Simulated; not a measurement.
## Zn2Ga: convergence with ecutfock ratio

Input of the first run (ecutfock ratio 1); the others differ in this setting and in those tied to it:

File input.yaml:

```yaml
crystal:
  lattice:
    - [1.64603258, 0.95033735, 5.16547753]
    - [-1.64603258, 0.95033735, 5.16547753]
    - [0.0, -1.9006747, 5.16547753]
  atoms:
    - { symbol: Zn, position: [0.25, 0.25, 0.25] }
    - { symbol: Zn, position: [0.75, 0.75, 0.75] }
    - { symbol: Ga, position: [0.0, 0.0, 0.0] }
hamiltonian:
  xc: pbe0
  pseudopotentials: { kind: paw }
kpoints:
  mp_grid: { grid: [5, 5, 5] }
scf:
  occupations: { method: cold, width: 0.05 }
  exx: { ecutfock_ratio: 1 }
output:
  forces: true
  stress: true
  eigenvalues: true
```

Potentials or basis: built-in PAW.

The run is started by

```sh
$ dft run input.yaml --threads 2 --pin off --max-ram 5632MiB --backend cpu --events-out ev --progress --plain --runs-dir out
```

The cell was built by a generator and needn't be a form met in nature.

Hardware: 2 threads of AMD EPYC 9R45 96-Core Processor (Zen 5) (shared host).

| ecutfock ratio | energy less the tightest run, at zero smearing (meV/atom) | SCF cycles | CPU time (s) | peak memory (GiB) |
| --- | --- | --- | --- | --- |
| 1 | 8.07 | 83 | 44 | 1.1 |
| 2 | 0.06 | 82 | 45 | 1.2 |
| 3 | 0.00 | 82 | 50 | 1.4 |
| 4 | 0.00 | 82 | 49 | 1.4 |

Against the tightest run, the energy stays within 1 meV/atom from 2 on. The tightest run that finished is the yardstick and may itself not be fully converged.

Caveat, for the tightest run too: the k mesh is coarse (spacing up to 0.45 Å⁻¹), so the values aren't converged, least of all with exact exchange; forces of over 1 eV/Å show positions far from the minimum, so gaps and moduli don't describe the material at rest.
